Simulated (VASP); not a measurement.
# VASP 6.6.1 run: CsI

INCAR

```
NBANDS = 15
SIGMA = 0.02
PREC = Accurate
MAGMOM = 1
ISIF = 2
NSW = 0
EDIFF = 1E-7
GGA = PE
LCHARG = .FALSE.
ENCUT = 520
IBRION = -1
LREAL = .FALSE.
LWAVE = .FALSE.
ISMEAR = -1
NELM = 97
ISPIN = 2
LASPH = .TRUE.
```

KPOINTS

```
KPOINTS created by Atomic Simulation Environment
0
Gamma
6 6 6
0 0 0
```

POSCAR

```
Cs I
 1.0000000000000000
     4.6081396953655354    0.0000000000000000   -0.0000000000000000
     0.0000000000000000    4.6081396953655354   -0.0000000000000000
    -0.0000000000000000   -0.0000000000000000    4.6081396953655354
 Cs  I
   1   1
Cartesian
  0.0000000000000000  0.0000000000000000 -0.0000000000000000
  2.3040698476827677  2.3040698476827677  2.3040698476827677
```

The recommended PBE PAW datasets give the neutral cell 16 valence electrons.

Command

```
mpirun -np 1 vasp_std
```

Standard output (part)

```
POSCAR found type information on POSCAR CsI
 POSCAR found :  2 types and       2 ions
|     EEEEEEE  RRRRRR   RRRRRR   OOOOOOO  RRRRRR      ###     ###     ###     |
|     E        R     R  R     R  O     O  R     R     ###     ###     ###     |
|     E        R     R  R     R  O     O  R     R     ###     ###     ###     |
|     EEEEE    RRRRRR   RRRRRR   O     O  RRRRRR       #       #       #      |
|     E        R    R   R    R   O     O  R    R      ###     ###     ###     |
|     EEEEEEE  R     R  R     R  OOOOOOO  R     R     ###     ###     ###     |
|     ERROR: You have set 1 value(s) for MAGMOM; however for                  |
|     spin-polarized calculations (ISPIN=2), MAGMOM has to be a list of       |
|     NIONS values. NIONS=2 in your calculation.                              |
|       ---->  I REFUSE TO CONTINUE WITH THIS SICK JOB ... BYE!!! <----       |
```

VASP stopped before the first electronic step.

The fault: too few starting moments.

The run took about 1.2 s on one core of a shared host (Intel Xeon Platinum 8488C).
